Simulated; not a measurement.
**Polymorphs of ZrSi₄Pd**

Theory: DFT PBE, scalar-relativistic, plane waves, PAW. All cells share a 420 eV cutoff and Γ-centred k meshes spaced at most about 0.3 Å⁻¹ (about 0.25 or finer for metals, 2π included). No spin polarisation.

Energies over the elements count from the elements' standard structures at the same level, with no fitted energy shifts.

All energies are static (0 K, no zero-point motion). Larger cells and other orderings weren't all tried, so the list isn't exhaustive. The k mesh leaves some 4 meV/atom of noise in the energy of each metallic cell.

Invented guesses were relaxed alike, and ends that match in structure were merged. ΔE counts from the first row. Coordination counts Si atoms around Pd and Zr (those within 1.25 times the shortest such distance or 1.15 times the sum of covalent radii; the shortest distance is added where it is long for a bond). The ends were matched against large subsets of the Crystallography Open Database and the Materials Project, so a missing match doesn't prove that a structure is unreported.

```tsv
#	reached from	type and space group	atoms	Å³/atom	coordination	ΔE (meV/atom)	gap on mesh (eV)	in databases
1	Si4MoW type (P4/mmm)	P4/mmm (No. 123)	6	15.5	Zr 10, Pd 10	0	0.00	no match
2	random cell	F-43m (No. 216)	6	15.1	Zr 12, Pd 12 from 3.0 Å	194	0.00	no match
3	NbMoSe4 type (P-6m2)	P-6m2 (No. 187)	6	16.0	Zr 6, Pd 6	197	0.00	no match
4	random cell	P6/mmm (No. 191)	6	15.7	Zr 12, Pd 12	214	0.00	no match
5	random cell	P6/mmm (No. 191)	6	26.8	Zr 2, Pd 8	1347	0.00	no match
```

The lowest: Space group P4/mmm (No. 123), tetragonal, a = 3.418 Å, c = 7.959 Å. Zr is surrounded by 10 Si at 2.73–2.81 Å and 4 Zr at 3.42 Å; Si on its first site is surrounded by 1 Pd at 2.54 Å, 5 Si at 2.74–2.87 Å and 4 Zr at 2.81 Å; around Si on its second site lie 1 Si at 2.51 Å, 4 Pd at 2.72 Å, 1 Zr at 2.73 Å and 4 Si at 2.74 Å; around Pd lie 2 Si at 2.54 Å and 8 Si at 2.72 Å. Its energy over the elements is −0.32 eV/atom. It lies below the elements, which doesn't yet make it stable against other compounds or structures. An observed structure of this formula, if there is one, may be missing.

```
Zr Si Pd
1.0
     3.41801    0.00000    0.00000
     0.00000    3.41801    0.00000
     0.00000    0.00000    7.95915
Zr Si Pd
1 4 1
Direct
  0.00000 0.00000 0.00000
  0.50000 0.50000 0.18029
  0.00000 0.00000 0.65756
  0.00000 0.00000 0.34244
  0.50000 0.50000 0.81971
  0.50000 0.50000 0.50000
```

The second: Space group F-43m (No. 216), cubic, a = 7.130 Å. Around Zr lie 12 Si at 2.96 Å and 4 Pd at 3.09 Å; Si is surrounded by 6 Si at 2.49–2.55 Å, 3 Pd at 2.95 Å and 3 Zr at 2.96 Å; Pd is surrounded by 12 Si at 2.95 Å and 4 Zr at 3.09 Å. Counting Si atoms around Pd and Zr, the first has Zr 10, Pd 10 and the second has Zr 12, Pd 12 from 3.0 Å. The first holds Si–Si pairs (shortest 2.51 Å); the second holds Si–Si bonds in all directions (shortest 2.49 Å). Cells relaxed within their symmetry can be saddle points. Some types were kept out of the candidates beforehand, so the set may lack a known form.
